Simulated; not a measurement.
**YbP: settings compared**

Launch command:

```bash
dft run input.yaml --threads 1 --pin off --max-ram 2560MiB --backend cpu --events-out ev --progress --plain --runs-dir out
```

Input:

```yaml
crystal:
  lattice:
    - [0.0, 2.805303, 2.805303]
    - [2.805303, 0.0, 2.805303]
    - [2.805303, 2.805303, 0.0]
  atoms:
    - { symbol: Yb, position: [0.5, 0.5, 0.5] }
    - { symbol: P, position: [0.0, 0.0, 0.0] }
  symmetry: { tolerance: 0.0003 }
kpoints:
  mp_grid: { grid: [6, 6, 6], shift: [0, 0, 0] }
magnetization:
  spin_polarized: false
scf:
  occupations: { method: fermi_dirac }
hamiltonian:
  pseudopotentials: { kind: paw }
  xc: pbe
basis:
  ecutwfc: 420
output:
  forces: true
  stress: true
  eigenvalues: true
  write_density: true
  write_potential: true
  elf: true
  volumetric_format: npy
relax:
  max_steps: 40
  cell: {}
```

Origin of the cell: a known structure type with other elements, at an estimated volume, so it need not be a known compound.

The smearing width isn't typed, so it takes its default of 0.1 eV.

Output of this run (shortened):

```
SCF iter   1: F=—  HF=-14553.165055 eV  Δρ=1.97e-3  dr2=1.48e-3
SCF iter   2: F=—  HF=-14553.162925 eV  Δρ=4.83e-4  dr2=1.12e-4
SCF iter   3: F=—  HF=-14553.162869 eV  Δρ=5.13e-4  dr2=1.41e-4
SCF iter   4: F=—  HF=-14553.162828 eV  Δρ=4.76e-4  dr2=1.22e-4
SCF iter   5: F=—  HF=-14553.162792 eV  Δρ=8.53e-5  dr2=4.78e-6
SCF iter   6: F=—  HF=-14553.162789 eV  Δρ=6.87e-5  dr2=2.60e-6
SCF iter   7: F=—  HF=-14553.162790 eV  Δρ=1.80e-5  dr2=1.22e-7
SCF iter   8: F=—  HF=-14553.162789 eV  Δρ=1.11e-5  dr2=3.73e-8
SCF iter   9: F=—  HF=-14553.162789 eV  Δρ=4.81e-6  dr2=6.00e-9
SCF iter  10: F=-14553.162789 eV  HF=-14553.162789 eV  Δρ=4.69e-7  dr2=1.28e-10
relax step   1: F+E_penalty+E_count = -14553.162789 eV  Δ(F+E_penalty+E_count) = +0.000e0 eV  max|allowed force component| = 0.0 eV/Å  Δτ_max = 0.0000 Å  P = +0.335 GPa  Ω = 44.154 Å³  (10 SC […]
relax step   2: F+E_penalty+E_count = -14553.162856 eV  Δ(F+E_penalty+E_count) = -6.687e-5 eV  max|allowed force component| = 0.0 eV/Å  Δτ_max = 0.0000 Å  P = -0.244 GPa  Ω = 44.539 Å³  energ […]
relax step   3: F+E_penalty+E_count = -14553.162997 eV  Δ(F+E_penalty+E_count) = -1.412e-4 eV  max|allowed force component| = 0.0 eV/Å  Δτ_max = 0.0000 Å  P = -0.001 GPa  Ω = 44.376 Å³  energ […]
relax step   4: F+E_penalty+E_count = -14553.163010 eV  Δ(F+E_penalty+E_count) = -1.293e-5 eV  max|allowed force component| = 0.0 eV/Å  Δτ_max = 0.0000 Å  P = -0.001 GPa  Ω = 44.376 Å³  stress off target by 6.51e-4 GPa […]
SCF 4 converged in 6 iterations: F = -14553.163010 eV  dr2 = 1.21e-12
basis re-selected at this cell: Δ(F+E_penalty+E_count) = -1.293e-5 eV, ΔP = +0.000 GPa vs the last step (what re-selecting the basis moved, of the pressure what is left beyond the Pulay corre […]
SCF converged after 6 iterations
Free energy (F): -14553.163010 eV
Harris-Foulkes:  -14553.163010 eV  (|F-HF|=1.09e-11)
Internal energy: -14553.022787 eV  (E = F + TS)
E sigma→0 (E₀):  -14553.092899 eV
Entropy (-TS):   -0.140223 eV (-70.112 meV/atom)
Fermi energy:    10.894198 eV
--- Per-component energies (eV) ---
  E_band       = 40.706156
  E_kinetic    = 434.095826
  E_local      = -6271.372301  (includes V_loc(G=0)·N_el)
  E_nonlocal   = 560.543845
  E_hartree    = 2728.607096
  E_xc         = -229.982150
  E_vxc        = -270.916227  (∫ρ·V_xc dr)
  E_paw        = -7909.765239  (= ΣΔE_a)
  E_vpaw       = 131.140727  (= ΣTr[D̂ρ^β])
  E_aug_tail   = 0.000006  (compensation charges beyond the density's cutoff)
  E_ewald      = -3865.149870
  E_smearing   = -0.140223  (= −TS)
  Σ components = -14553.163010   (vs F -14553.163010, Δ=0.00e0)
--- Forces (eV/Å), atoms counted from 1 ---
  atom   1  Yb     0.000000    -0.000000     0.000000
  atom   2  P     -0.000000     0.000000     0.000000
  max |Σ_I F_I| component: 0.0 eV/Å
--- Stress (GPa, compression-positive) ---
       -0.000651      -0.000000      -0.000000
       -0.000000      -0.000651      -0.000000
       -0.000000      -0.000000      -0.000651
  P = ⅓ Tr σ = -0.0007 GPa (-0.007 kbar)
--- Relaxed structure (3 steps of the walk, 3 accepted, 1 SCFs on fresh bases) ---
  F+E_penalty+E_count = -14553.163010 eV   max|allowed force component| = 0.0 eV/Å   (the final SCF, on the basis selected at the relaxed cell)
  cell:  # Å, volume = 44.3761 Å³
    - [0.0, 2.810000, 2.810000]
    - [2.810000, 0.0, 2.810000]
    - [2.810000, 2.810000, 0.0]
  atoms:
    - { symbol: Yb, position: [0.500000, 0.500000, 0.500000] }
    - { symbol: P, position: [0.0, 0.0, 0.0] }
```

The same input was run again with these changes:

1. `basis.ecutrho_ratio` default → 6; `kpoints.mp_grid.shift` [0, 0, 0] → [0.5, 0.5, 0.5]
2. `relax.f_tol` default → 0.005; `relax.max_displacement` default → 0.05
3. `scf.occupations.method` fermi_dirac → methfessel_paxton; `scf.occupations.width` default → 0.001; `kpoints.mp_grid.shift` [0, 0, 0] → [0.5, 0.5, 0.5]
4. `scf.occupations.width` default → 0.05; `scf.occupations.method` fermi_dirac → methfessel_paxton; `scf.mixing.algorithm` default → msr1; `scf.mixing.beta` default → 0.5

| run | end | SCF iterations | volume (Å³/atom) | max force component (eV/Å) | moment (μB) | ΔE(σ→0) (meV/atom) |
| --- | --- | --- | --- | --- | --- | --- |
| base | converged | 28 | 22.19 | 0.000 | – | 0 |
| 1 | converged | 29 | 22.20 | 0.000 | – | 6.96 |
| 2 | converged | 28 | 22.19 | 0.000 | – | 0.00 |
| 3 | converged | 24 | 22.17 | 0.000 | – | 7.97 |
| 4 | converged | 18 | 22.08 | 0.000 | – | -5.45 |

Energies are compared only where functional, datasets, charge and starting cell are the same.

Caveats of the base run: f shells without a U or exact exchange are poorly placed; no spin polarisation, so a magnetic state may lie lower; no spin-orbit coupling, though heavy elements are present; the k mesh is coarse if the cell is a metal; the relaxation held the start's symmetry, so the end may be a saddle point.

Run 1: the k mesh keeps only part of the crystal's symmetry.
Run 3: the k mesh keeps only part of the crystal's symmetry.

Time of the base run: 5.5 s on 1 thread of Arm Neoverse V1, on a shared host, peak memory 0.31 GiB, from the program's own first density.
